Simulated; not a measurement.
Structure types of AlAs were relaxed at one common pressure (all-electron LAPW under PBE, scalar-relativistic, no spin polarisation, zero temperature). They take these volumes:

| type | space group | V (Å³/atom) |
| --- | --- | --- |
| rocksalt | Fm-3m | 17.35 |
| CsCl | Pm-3m | 16.45 |
| zincblende | F-43m | 21.57 |
| wurtzite | P6_3mc | 21.56 |
| NiAs | P6_3/mmc | 17.28 |

Q: At about which pressure, and is the densest type also the lowest in enthalpy?

A: 6.9 GPa. The densest is CsCl, and it is 390 meV/atom above zincblende: its gain in pV doesn't pay for its higher energy here.

Cost: 5 timed runs behind this (inputs of 2 to 4 atoms) took 15 to 34 s of wall time each (median 21 s), on one thread of Intel Xeon 6975P-C (Granite Rapids). The hosts were shared, so the times are rough. The program was a development build.
